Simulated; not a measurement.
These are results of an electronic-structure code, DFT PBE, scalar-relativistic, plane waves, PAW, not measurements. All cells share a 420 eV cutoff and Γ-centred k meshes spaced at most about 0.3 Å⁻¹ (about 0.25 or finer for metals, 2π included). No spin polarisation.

All energies are static (0 K, no zero-point motion).

Task: Order these relaxed structures of Ti5Si2S by energy, lowest first, with the energy over the lowest of them.
A.

```cif
data_structure
_symmetry_space_group_name_H-M 'P4/mmm'
_symmetry_Int_Tables_number 123
_cell_length_a 4.0135
_cell_length_b 4.0135
_cell_length_c 7.6135
_cell_angle_alpha 90.000
_cell_angle_beta 90.000
_cell_angle_gamma 90.000
_cell_volume 122.64
loop_
_atom_site_label
_atom_site_type_symbol
_atom_site_symmetry_multiplicity
_atom_site_Wyckoff_symbol
_atom_site_fract_x
_atom_site_fract_y
_atom_site_fract_z
_atom_site_occupancy
Ti1 Ti 4 i 0.00000 0.50000 0.23855 1
Ti2 Ti 1 b 0.00000 0.00000 0.50000 1
Si1 Si 1 d 0.50000 0.50000 0.50000 1
Si2 Si 1 c 0.50000 0.50000 0.00000 1
S1 S 1 a 0.00000 0.00000 0.00000 1
```

B.

```cif
data_structure
_symmetry_space_group_name_H-M 'I4/mcm'
_symmetry_Int_Tables_number 140
_cell_length_a 6.3993
_cell_length_b 6.3993
_cell_length_c 11.7112
_cell_angle_alpha 90.000
_cell_angle_beta 90.000
_cell_angle_gamma 90.000
_cell_volume 479.59
loop_
_atom_site_label
_atom_site_type_symbol
_atom_site_symmetry_multiplicity
_atom_site_Wyckoff_symbol
_atom_site_fract_x
_atom_site_fract_y
_atom_site_fract_z
_atom_site_occupancy
Ti1 Ti 4 c 0.00000 0.00000 0.00000 1
Ti2 Ti 16 l 0.66493 0.16493 0.34837 1
Si1 Si 8 h 0.86740 0.63260 0.00000 1
S1 S 4 a 0.50000 0.50000 0.25000 1
```

C.

```cif
data_structure
_symmetry_space_group_name_H-M 'I4/mcm'
_symmetry_Int_Tables_number 140
_cell_length_a 9.7281
_cell_length_b 9.7281
_cell_length_c 5.1038
_cell_angle_alpha 90.000
_cell_angle_beta 90.000
_cell_angle_gamma 90.000
_cell_volume 483.00
loop_
_atom_site_label
_atom_site_type_symbol
_atom_site_symmetry_multiplicity
_atom_site_Wyckoff_symbol
_atom_site_fract_x
_atom_site_fract_y
_atom_site_fract_z
_atom_site_occupancy
Ti1 Ti 16 k 0.28810 0.42448 0.00000 1
Ti2 Ti 4 b 0.00000 0.50000 0.25000 1
Si1 Si 8 h 0.16279 0.66279 0.00000 1
S1 S 4 a 0.00000 0.00000 0.75000 1
```

Result: B (0 meV/atom), C (74 meV/atom), A (443 meV/atom). Forms: B I4/mcm; C I4/mcm; A P4/mmm. Counting S or Si atoms around Ti (for each partner element, those within 1.25 times its shortest distance or 1.15 times the sum of covalent radii, where it is the nearest in units of that sum or under 1.3; a plus sign parts groups by distance over the sum of covalent radii; a slash parts the counts of unlike sites): B has Ti 5/4+2; C has Ti 4/6; A has Ti 4/6. B holds Si–Si pairs (shortest 2.40 Å) (bonds between like non-metal atoms; other contacts aren't counted). All come from invented guesses.

Cells relaxed within their symmetry can be saddle points. Some types were kept out of the candidates beforehand, so the set may lack a known form.
